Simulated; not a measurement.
All numbers below come from DFT PBE, scalar-relativistic, plane waves, PAW. Settings: cutoff 420 eV, Γ-centred meshes spaced at most about 0.3 Å⁻¹, and about 0.25 Å⁻¹ or finer for metals (2π included), Gaussian smearing. No spin polarisation.

These are static total energies at zero pressure.

**Question.** Order these relaxed structures of BeTeS4 by energy, lowest first, with the energy over the lowest of them.
A.

```cif
data_structure
_symmetry_space_group_name_H-M 'Cmcm'
_symmetry_Int_Tables_number 63
_cell_length_a 5.3189
_cell_length_b 10.7540
_cell_length_c 9.1603
_cell_angle_alpha 90.000
_cell_angle_beta 90.000
_cell_angle_gamma 90.000
_cell_volume 523.97
loop_
_atom_site_label
_atom_site_type_symbol
_atom_site_symmetry_multiplicity
_atom_site_Wyckoff_symbol
_atom_site_fract_x
_atom_site_fract_y
_atom_site_fract_z
_atom_site_occupancy
Be1 Be 4 c 0.50000 0.18297 0.25000 1
Te1 Te 4 a 0.00000 0.00000 0.50000 1
S1 S 8 f 0.50000 0.25041 0.47190 1
S2 S 8 g 0.73587 0.02366 0.25000 1
```

B.

```cif
data_structure
_symmetry_space_group_name_H-M 'P2/c'
_symmetry_Int_Tables_number 13
_cell_length_a 6.8628
_cell_length_b 7.6602
_cell_length_c 7.6048
_cell_angle_alpha 90.000
_cell_angle_beta 116.805
_cell_angle_gamma 90.000
_cell_volume 356.83
loop_
_atom_site_label
_atom_site_type_symbol
_atom_site_symmetry_multiplicity
_atom_site_Wyckoff_symbol
_atom_site_fract_x
_atom_site_fract_y
_atom_site_fract_z
_atom_site_occupancy
Be1 Be 2 f 0.50000 0.78390 0.75000 1
Te1 Te 2 e 0.00000 0.81907 0.75000 1
S1 S 4 g 0.74614 0.61724 0.75872 1
S2 S 4 g 0.37477 0.92006 0.48241 1
```

C.

```cif
data_structure
_symmetry_space_group_name_H-M 'I222'
_symmetry_Int_Tables_number 23
_cell_length_a 5.8450
_cell_length_b 7.0075
_cell_length_c 9.6561
_cell_angle_alpha 90.000
_cell_angle_beta 90.000
_cell_angle_gamma 90.000
_cell_volume 395.50
loop_
_atom_site_label
_atom_site_type_symbol
_atom_site_symmetry_multiplicity
_atom_site_Wyckoff_symbol
_atom_site_fract_x
_atom_site_fract_y
_atom_site_fract_z
_atom_site_occupancy
Be1 Be 2 b 0.50000 0.00000 0.00000 1
Te1 Te 2 a 0.00000 0.00000 0.00000 1
S1 S 8 k 0.27341 0.82774 0.12277 1
```

D.

```cif
data_structure
_symmetry_space_group_name_H-M 'I-4'
_symmetry_Int_Tables_number 82
_cell_length_a 5.8636
_cell_length_b 5.8636
_cell_length_c 8.9384
_cell_angle_alpha 90.000
_cell_angle_beta 90.000
_cell_angle_gamma 90.000
_cell_volume 307.32
loop_
_atom_site_label
_atom_site_type_symbol
_atom_site_symmetry_multiplicity
_atom_site_Wyckoff_symbol
_atom_site_fract_x
_atom_site_fract_y
_atom_site_fract_z
_atom_site_occupancy
Be1 Be 2 d 0.50000 0.00000 0.25000 1
Te1 Te 2 a 0.00000 0.00000 0.00000 1
S1 S 8 g 0.73308 0.21303 0.14067 1
```

**Answer.** B (0 meV/atom), D (129 meV/atom), C (158 meV/atom), A (182 meV/atom). Forms: B P2/c; D I-4; C I222; A Cmcm. Counting S atoms around Be and Te (those within 1.25 times the shortest such distance or 1.15 times the sum of covalent radii, 1.27 where that leaves under three): B has Be 4, Te 2; D has Be 4, Te 4; C has Be 4, Te 4; A has Be 4, Te 6. B holds S–S pairs (shortest 2.03 Å) (bonds between like non-metal atoms; other contacts aren't counted). All come from invented guesses.

For metals, differences of a few meV/atom aren't resolved. No dispersion correction is applied, so the spacing and binding between layers, chains or molecules are poorly described (P2/c, I222), and this can change margins and order among such cells. These runs have no spin–orbit coupling, which can matter for Te. Cells relaxed within their symmetry can be saddle points. Some structure types and database cells were kept out of the candidates from the start, so a known form may be missing.
